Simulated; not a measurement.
Computed with an electronic-structure code, DFT PBE, scalar-relativistic, plane waves, PAW. Settings: cutoff 420 eV, Γ-centred meshes spaced at most about 0.3 Å⁻¹, and about 0.25 Å⁻¹ or finer for metals (2π included), Gaussian smearing. No spin polarisation.

Each guess is relaxed in cell and atoms at zero pressure, on a coarse mesh first where it starts far from rest and then on a converged one. The steps can't lower the symmetry of the start, but it can rise. Energies are static (0 K, no zero-point motion).

Two unrelaxed guesses for Ti3W2:

A.

```
Ti W
1.0
     4.57553    0.00000    0.00000
     0.00000    4.57553    0.00000
     0.00000    0.00000    4.57553
Ti W
3 2
Cartesian
  0.0000 2.2878 2.2878
  2.2878 0.0000 2.2878
  2.2878 2.2878 0.0000
  0.0000 0.0000 0.0000
  2.2878 2.2878 2.2878
```

B.

```
Ti W
1.0
     4.01622    0.00000    0.00000
    -2.00811    3.47815    0.00000
     0.00000    0.00000    6.41589
Ti W
3 2
Cartesian
  2.0081 0.0000 3.2079
  -1.0041 1.7391 3.2079
  1.0041 1.7391 3.2079
  0.0000 0.0000 1.1323
  0.0000 0.0000 5.2835
```

Problem. Which guess leads to the lower structure, and by how much?

Solution. B ends lower, by 25 meV/atom. A: Pm-3m at 19.2 Å³/atom → Pm-3m at 20.1 Å³/atom; B: P6/mmm at 17.9 Å³/atom → P6/mmm at 23.9 Å³/atom. Counting all near atoms (those within 1.25 times the shortest distance at each site; a plus sign parts nearer from farther groups; a slash parts the counts of unlike sites), the end of A has Ti 2, W 6/12+8 and the end of B has Ti 8, W 1+1. End of A. Conventional cell: a = 4.650 Å. Ti has 2 W at 2.33 Å, 4 W at 3.29 Å and 8 Ti at 3.29 Å; around W on its first site lie 12 Ti at 3.29 Å; W on its second site is surrounded by 6 Ti at 2.33 Å. End of B. Conventional cell: a = 5.309 Å, c = 4.898 Å. Ti is surrounded by 4 Ti at 2.65 Å and 4 W at 2.89 Å; around W lie 1 W at 2.27 Å, 1 W at 2.63 Å and 6 Ti at 2.89 Å.

Ends held by symmetry can be saddle points. Neither end is the lowest form computed: that has Ti and W ordered on fcc sites, space group R-3m (No. 166) and lies 1.15 eV/atom below the better end. Even the lowest of the cells shown lies +1.38 eV/atom against the elements. The k mesh leaves some 4 meV/atom of noise in the energy of each metallic cell. These runs have no spin–orbit coupling, which can matter for W.

Some candidate types were left out of the draw beforehand, so a known form may be missing.
